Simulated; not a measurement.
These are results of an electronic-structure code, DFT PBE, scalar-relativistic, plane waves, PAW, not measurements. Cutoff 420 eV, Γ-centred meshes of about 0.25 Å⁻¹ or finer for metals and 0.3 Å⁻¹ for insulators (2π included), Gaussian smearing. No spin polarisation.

All energies are static (0 K, no zero-point motion).

Two forms of BeS2 were relaxed alike.

A.

```
CELL_PARAMETERS angstrom
4.67588 0.00000 0.00000
0.00000 4.67588 0.00000
0.00000 0.00000 5.89069
ATOMIC_POSITIONS crystal
Be 0.00000 0.00000 0.00000
Be 0.50000 0.50000 0.00000
S 0.84012 0.34012 0.19587
S 0.15988 0.65988 0.19587
S 0.34012 0.15988 0.80412
S 0.65988 0.84012 0.80412
```

B.

```
CELL_PARAMETERS angstrom
5.54411 0.00000 0.00000
0.00000 5.54411 0.00000
0.00000 0.00000 5.54411
ATOMIC_POSITIONS crystal
Be 0.00000 0.50000 0.50000
Be 0.00000 0.00000 0.00000
Be 0.50000 0.50000 0.00000
Be 0.50000 0.00000 0.50000
S 0.89155 0.10844 0.60845
S 0.10844 0.89155 0.39155
S 0.60845 0.60845 0.60845
S 0.39155 0.39155 0.39155
S 0.60845 0.89155 0.10844
S 0.39155 0.10844 0.89155
S 0.10844 0.60845 0.89155
S 0.89155 0.39155 0.10844
```

Question: Which form is favoured at zero pressure, and by what margin per atom?

Answer: A is lower, by 175 meV/atom. A has space group P-42_1m (No. 113), 21.5 Å³/atom and a gap of 2.41 eV on its mesh; B has the pyrite type, space group Pa-3 (No. 205), 14.2 Å³/atom and a gap of 1.48 eV. Counting S atoms around Be (those within 1.25 times the shortest such distance or 1.15 times the sum of covalent radii), A has Be 4 and B has Be 6. A and B both hold S–S pairs. In A, around Be lie 4 S at 2.10 Å; S has 2 Be at 2.10 Å and 1 S at 2.11 Å. In B, Be is surrounded by 6 S at 2.33 Å; around S lie 1 S at 2.08 Å and 3 Be at 2.33 Å. Both come from trial cells of a structure search.

No dispersion correction is applied, so the spacing and binding between layers, chains or molecules are poorly described (P-42_1m), and this can change margins and order among such cells. Kohn–Sham gaps at this level usually fall short of measured ones. With atoms moved at random, A came back. B had no clear such test and can be a saddle point.

Wall times, where recorded: PBE cell relaxation (2 runs, 6 to 12 atoms), 43 to 80 s each on one thread; PBE phonon run, 2.3 min on 3 threads. They ran on Intel Xeon at 2.7 GHz. Launch command of the longest: `dft run input.yaml --threads 3 --pin off --max-ram 7680MiB --backend cpu --events-out ev --progress --plain --runs-dir out`. The times give a sense of scale, and aren't a controlled comparison. The hosts were shared, and the program was a development build.
